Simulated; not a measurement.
The elements of this relaxed trial crystal are hidden behind letters.

```
lattice vectors (Å)
   2.2087   -6.6235    0.0000
   2.2087    6.6235    0.0000
   0.0000    0.0000    4.4172
fractional positions
X 0.3318 0.6682 0.0000
X 0.6682 0.3318 0.0000
X 0.8324 0.1676 0.5000
X 0.0000 0.0000 0.0000
X 0.1676 0.8324 0.5000
Z 0.5000 0.5000 0.5000
Q 0.8444 0.6718 0.7585
Q 0.0000 0.5000 0.2525
Q 0.1556 0.3282 0.7585
Q 0.3282 0.1556 0.2415
Q 0.5000 0.0000 0.7475
Q 0.6718 0.8444 0.2415
```

Level of theory: DFT PBE, scalar-relativistic, plane waves, PAW. Settings of the last relaxation (12-atom cell): 420 eV, 6×6×6 k points, Gaussian smearing of 0.02 eV, no spin polarisation.

| Quantity | Value |
| --- | --- |
| Space group | C222 (No. 21) |
| Conventional cell | a = 4.417 Å, b = 13.247 Å, c = 4.417 Å |
| Volume per atom | 10.77 Å³ |
| Density | 3.66 g/cm³ |
| Energy over the elements | −0.092 eV/atom |
| Gap on the 6×6×6 mesh of the 12-atom cell | 1.47 eV |

Energies are uncorrected and count from the elements' standard states at the same level.

**Question.** X is a p-block element of period 3, Z is a p-block element of period 4 and Q is a p-block element of period 2. Which elements are they?

**Answer.** X = Si, Z = Ge, Q = C, so the formula is Si5GeC6. Density times volume gives a mean mass of 3.66 × 10.77/1.6605 = 23.7 u per atom, and this set has 23.8 u. Around Si on a site of symmetry 2 lie 4 C at 1.90–1.91 Å; Ge is surrounded by 4 C at 1.98 Å; C on a site of symmetry 1 has 3 Si at 1.89–1.90 Å and 1 Ge at 1.98 Å; 3 more sites not described. Other sets within the hints have nearly the same mass, so mass alone doesn't settle it; this one was computed.

Kohn–Sham gaps at this level usually fall short of measured ones. A structure relaxed within its symmetry needn't be a true minimum.

Wall times with 12 atoms in the input, where recorded: PBE single point, 7.3 s; PBE cell relaxation (2 runs), 58 to 60 s each. They ran on 4 threads of Intel Xeon at 2.5 GHz (Skylake/Cascade Lake). Launch command: `dft run input.yaml --threads 4 --pin off --max-ram 8192MiB --backend cpu --events-out ev --progress --plain --runs-dir out`. Each time covers all that its run computed. The hosts were shared, and the program was a development build.
